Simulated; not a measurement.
BeS (wurtzite), relaxed with r2SCAN in a PAW code. Space group P6_3mc (No. 186), hexagonal; conventional cell a = 3.434 Å, c = 5.660 Å, 14.45 Å³ an atom. Around Be lie 4 S at 2.11–2.12 Å; around S lie 4 Be at 2.11–2.12 Å.

The axes x, y and z are those of this cell:
```
Be S
1.0
     3.43411    0.00000    0.00000
    -1.71705    2.97403    0.00000
     0.00000    0.00000    5.66036
Be S
2 2
Direct
  0.33333 0.66667 0.00051
  0.66667 0.33333 0.50051
  0.33333 0.66667 0.37449
  0.66667 0.33333 0.87449
```

Unstrained: With PBE the valence top lies at Γ and the conduction bottom at K, 3.687 eV higher; the smallest vertical gap, at Γ, is 5.095 eV. r2SCAN gives an indirect gap of 4.091 eV, from Γ to K; the least direct gap is 5.637 eV at M. HSE06 gives an indirect gap of 4.651 eV, from Γ to K; the least direct gap is 6.219 eV at Γ. Meshes: PBE 12×12×4, r2SCAN 12×12×4, HSE06 6×6×4. Strains are changes of length per length, and xy shears are angles. After each strain the atoms were relaxed again with r2SCAN within the symmetry that the strain leaves, so tilts or polar shifts that break it weren't tested; points keep the names that they have in the unstrained zone. No spin polarisation. The prototype was imposed, so other structures may be more stable.

**Question.** Estimate what xy shear, engineering strain (angle) -0.5 % does to the gap.

**Answer.** PBE: the gap goes from 3.687 to 3.671 eV (-0.016 eV); with r2SCAN the top three valence levels at Γ, grouped 2+1 from the top over 161 meV, become 1+1+1 over 178 meV. r2SCAN: the gap goes from 4.091 to 4.075 eV (-0.016 eV). HSE06: the gap goes from 4.651 to 4.634 eV (-0.017 eV). The r2SCAN energy rises by 0.1 meV an atom.

**Question.** For epitaxial -1.5 % in the xy plane, how far does the free direction move, and what happens to the gap?

**Answer.** The normal strain at zero normal stress is +0.51 %, 0.34 of the in-plane strain with the sign turned. PBE: the gap goes from 3.687 to 3.491 eV (-0.196 eV); with r2SCAN the top three valence levels at Γ, grouped 2+1 from the top over 161 meV, become 2+1 over 334 meV. r2SCAN: the gap goes from 4.091 to 3.891 eV (-0.200 eV). HSE06: the gap goes from 4.651 to 4.448 eV (-0.203 eV).

**Question.** Estimate what uniaxial +4.0 % along x, other directions held does to the gap.

**Answer.** PBE: the gap goes from 3.687 to 3.660 eV (-0.027 eV); the edges move from Γ → K to Γ → M [(0, 1/2, 0)]; the M points, equivalent before, split by 435 meV, and the conduction bottom lies at those like (0, 1/2, 0); with r2SCAN the top three valence levels at Γ, grouped 2+1 from the top over 161 meV, become 1+1+1 over 194 meV. r2SCAN: the gap goes from 4.091 to 4.109 eV (+0.018 eV); the edges move from Γ → K to Γ → M [(0, 1/2, 0)]; the M points, equivalent before, split by 454 meV, and the conduction bottom lies at those like (0, 1/2, 0). HSE06: the gap goes from 4.651 to 4.653 eV (+0.002 eV); the edges move from Γ → K to Γ → M [(0, 1/2, 0)]; the M points, equivalent before, split by 451 meV, and the conduction bottom lies at those like (0, 1/2, 0). The r2SCAN energy rises by 13.1 meV an atom.

**Question.** Apply isotropic +1.5 % on every length. How far does the gap move, against the unstrained cell?

**Answer.** PBE: the gap goes from 3.687 to 3.839 eV (+0.152 eV); with r2SCAN the top three valence levels at Γ, grouped 2+1 from the top over 161 meV, become 2+1 over 141 meV. r2SCAN: the gap goes from 4.091 to 4.245 eV (+0.154 eV). HSE06: the gap goes from 4.651 to 4.808 eV (+0.157 eV). The r2SCAN energy rises by 8.5 meV an atom.

The meshes of the hybrids are coarse, so their gaps aren't converged to the digits shown.

The splittings at Γ are without spin-orbit coupling, which regroups them where it is of like size or larger.

Wall time of the runs with 4 atoms in the input: PBE single point (5 runs), 1.8 to 6.5 s each; r2SCAN single point (5 runs), 4.3 to 16 s each; HSE06 single point (5 runs), 28 to 47 s each. They ran on 4 threads of Arm Neoverse V1. Launch command: `dft run input.yaml --threads 4 --pin off --max-ram 4608MiB --backend cpu --events-out ev --progress --plain --runs-dir out`. Each time covers all that its run computed. The hosts were shared with other jobs. The program was a development build.
